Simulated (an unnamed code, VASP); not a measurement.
**MgO2 in VASP and in the unnamed code**

```
CELL_PARAMETERS angstrom
-1.97046 1.97046 2.31228
1.97046 -1.97046 2.31228
1.97046 1.97046 -2.31228
ATOMIC_POSITIONS crystal
Mg 0.25000 0.25000 0.00000
Mg 0.75000 0.75000 0.00000
O 0.12441 0.62441 0.74881
O 0.62441 0.87559 0.50000
O 0.87559 0.37559 0.25119
O 0.37559 0.12441 0.50000
```

The cell was built by a generator and needn't be a form met in nature.

Alike in both runs: functional PBE; k mesh 8 × 8 × 8; occupations gaussian, width 0.02 eV; no spin polarisation.

The unnamed code relaxed the structure, and its values are those at the end. VASP's run is a single point on that final structure, the one shown.

|  | VASP | unnamed code |
| --- | --- | --- |
| version | VASP 6.6.1 | unnamed code |
| potentials or method | VASP PAW PBE potentials, release 64 (Mg, O) | scalar-relativistic, plane waves, PAW |
| plane-wave cutoff (eV) | 520 | 420 |
| valence electrons in the cell | 28 | 44 |

```tsv
	VASP	unnamed code	unnamed code less VASP
gap on the k mesh at the Fermi level (eV)	4.01	4.06	+0.049
least direct gap on the mesh (eV)	5.04	5.08	+0.043
rms of the force components (eV/Å)	0.116	0.001	-0.1153
```

With one functional, cell and mesh, what is left measures potentials, basis and numerics. The two sets of potentials don't hold the same shells in valence.

 A k mesh can miss the band edges.

Run times:

|  | VASP | unnamed code |
| --- | --- | --- |
| wall time | not given | 16 s |
| run on | 1 core | 1 thread |
| processor | Intel Xeon 6975P-C (Granite Rapids) | Intel Xeon at 2.5 GHz (Skylake/Cascade Lake) |
| launch command | `mpirun -np 1 vasp_std > vasp.out` | `dft run input.yaml --threads 1 --pin off --max-ram 3072MiB --backend cpu --events-out ev --progress --plain --runs-dir out` |

Each run was timed once on a shared host, so it is rough. The unnamed code's time covers its whole relaxation, of 2 steps. The unnamed code was a development build.
